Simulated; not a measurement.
# PbI₂ (fluorite structure): what the numbers say

The computed numbers are results of PBE, scalar-relativistic (no spin polarisation) in a plane-wave PAW code at 420 eV, Γ-centred 8×8×8 mesh, 0.05 eV Gaussian smearing. The datasets are the program's generated set soft_2.

This is a trial structure; measured cells of the compound in the Crystallography Open Database are in space groups P-3m1, R-3m, P63mc.

The relaxed structure (symmetry read at 0.01 Å). It takes space group Fm-3m (No. 225, cubic). Conventional cell: a = 7.965 Å, b = 7.965 Å, c = 7.965 Å, α = 90.00°, β = 90.00°, γ = 90.00°. Pb (site symmetry m-3m) has 8 I at 3.45 Å as nearest neighbours. Around I (site symmetry -43m) lie 4 Pb at 3.45 Å. (Neighbours are counted to 15 % beyond the shortest distance.)

Results at this level of theory:

```
Volume                                                : 42.11 Å³/atom
Band gap                                              : 1.68 eV
Smallest direct gap                                   : 1.92 eV
Bader charges                                         : Pb 1.02; I -0.51 e
Formation energy from the elements (0 K, uncorrected) : -0.55 eV/atom
Bulk modulus (Birch–Murnaghan)                        : 25 GPa
Pressure derivative B0′                               : 4.8
Shear modulus (Hill)                                  : 6.5 GPa
Young's modulus                                       : 17.8 GPa
Poisson's ratio                                       : 0.38
Elastically stable                                    : barely (least eigenvalue 2.3 GPa), so the shear moduli are uncertain
```

It is indirect: 1.68 eV, against 1.92 eV for the smallest direct gap. Within 0.6 eV of the edges the projected states are 97 % I 5p at the top of the valence band and 81 % Pb 6p at the bottom of the conduction band. The lowest excitation takes an electron from I back to Pb, as in polar semiconductors.

Shannon's ionic radii give a check on the bond lengths: Pb²⁺ with 8 neighbours 1.29 Å + I⁻ 2.20 Å (six-fold value) = 3.49 Å against a computed mean of 3.45 Å. Sums and bonds agree within 3 %, so ion sizes set the bond lengths.

Task: How ionic is it?

Result: Bader charges against formal ones: Pb +1.02 (+2), I −0.51 (−1). The cations give up 51 % of the formal charge; Bader charges stay under formal ones because the anions' density reaches into the cations' basins, the more so the higher the formal charge and the softer the anion.

Task: How stiff is it, in energy terms?

Result: B0·V0 = 25.2 GPa × 42.12 Å³ = 6.63 eV/atom sets the scale: near the minimum ΔE ≈ ½ B0 V0 x², with x = V/V0 − 1, and a pressure of 0.25 GPa squeezes the volume by about 1 %. At the ends of the curve: x = −5.5 % predicts 10.1 meV/atom and the run gives 11.3; x = +10.0 % predicts 33.0 meV/atom and the run gives 27.5. Compression costs more and expansion less than the parabola says, since the crystal stiffens as it shrinks; B0′ measures that.

Kohn–Sham gaps of semilocal functionals lie under measured ones, often by a third or more. No spin–orbit coupling, a notable omission for heavy elements.

Wall time of the runs with 3 atoms in the input, where recorded: PBE single point (8 runs), 5.9 to 39 s each; PBE elastic-constant run, 2.5 min. They ran on 2 threads of Arm Neoverse N1. Launch command: `dft run input.yaml --threads 2 --pin off --max-ram 2662MiB --backend cpu --events-out ev --progress --plain --runs-dir out`. The times give a sense of scale, and aren't a controlled comparison. The hosts were shared with other jobs. The program was a development build.
